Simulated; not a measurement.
Space group P-3m1 (No. 164). a = 7.572 Å, b = 7.572 Å, c = 10.510 Å, α = 90.00°, β = 90.00°, γ = 120.00°
```json
{"atom": "Si", "site": "2d", "symmetry": "3m.", "x": "0.6667", "y": "0.3333", "z": "0.2347"}
{"atom": "Cl", "site": "2c", "symmetry": "3m.", "x": "0.0000", "y": "0.0000", "z": "0.0953"}
{"atom": "Cl", "site": "6i", "symmetry": ".m.", "x": "0.5203", "y": "0.4797", "z": "0.3003"}
{"atom": "Cl", "site": "2d", "symmetry": "3m.", "x": "0.6667", "y": "0.3333", "z": "0.0413"}
```

Equation of state of this SiCl$_{5}$ structure (not necessarily the ground state), with shape and atoms relaxed at each volume where symmetry leaves them free. Computed with an electronic-structure code, DFT PBE, scalar-relativistic, plane waves, PAW.

Settings: cutoff 420 eV, Γ-centred mesh 6×6×2 on the computed 12-atom cell, Gaussian smearing of 0.02 eV; no spin polarisation.

```json
{"V (Å³/atom)": "38.272", "E − E(largest V) (meV/atom)": "2.64", "P (GPa)": "0.21", "gap on mesh (eV)": "2.89"}
{"V (Å³/atom)": "39.576", "E − E(largest V) (meV/atom)": "1.23", "P (GPa)": "0.13", "gap on mesh (eV)": "2.90"}
{"V (Å³/atom)": "40.881", "E − E(largest V) (meV/atom)": "0.33", "P (GPa)": "0.08", "gap on mesh (eV)": "2.90"}
{"V (Å³/atom)": "42.186", "E − E(largest V) (meV/atom)": "-0.19", "P (GPa)": "0.04", "gap on mesh (eV)": "2.91"}
{"V (Å³/atom)": "43.490", "E − E(largest V) (meV/atom)": "-0.42", "P (GPa)": "0.01", "gap on mesh (eV)": "2.91"}
{"V (Å³/atom)": "44.795", "E − E(largest V) (meV/atom)": "-0.45", "P (GPa)": "-0.01", "gap on mesh (eV)": "2.91"}
{"V (Å³/atom)": "46.100", "E − E(largest V) (meV/atom)": "-0.33", "P (GPa)": "-0.02", "gap on mesh (eV)": "2.92"}
{"V (Å³/atom)": "47.839", "E − E(largest V) (meV/atom)": "0.00", "P (GPa)": "-0.04", "gap on mesh (eV)": "2.92"}
```

**Question.** Fit a third-order Birch–Murnaghan equation, E = E0 + (9V0B0/16)·[(x − 1)³B0' + (x − 1)²(6 − 4x)] with x = (V0/V)^(2/3), to E(V).

**Answer.** V0 = 44.31 Å³/atom, B0 = 1 GPa, B0' = 10.5. B0' is unusual or poorly fixed by this range.

The cell holds layers, chains or molecules and no dispersion correction was added, so their binding is poorly described.

The slope of the tabulated pressures gives B = 1 GPa at V0, so the fit is only rough here.

The cell was found from a proposed guess, not taken from experiment.

Cost: of two of the runs behind this (PBE cell relaxation; inputs of 12 atoms), the shorter needed 72 s of wall time and the longer 2.3 min, on one thread of AMD EPYC (Zen 3). Launch command: `dft run input.yaml --threads 1 --pin off --max-ram 2560MiB --backend cpu --events-out ev --progress --plain --runs-dir out`. The hosts were shared with other jobs. The program was a development build.
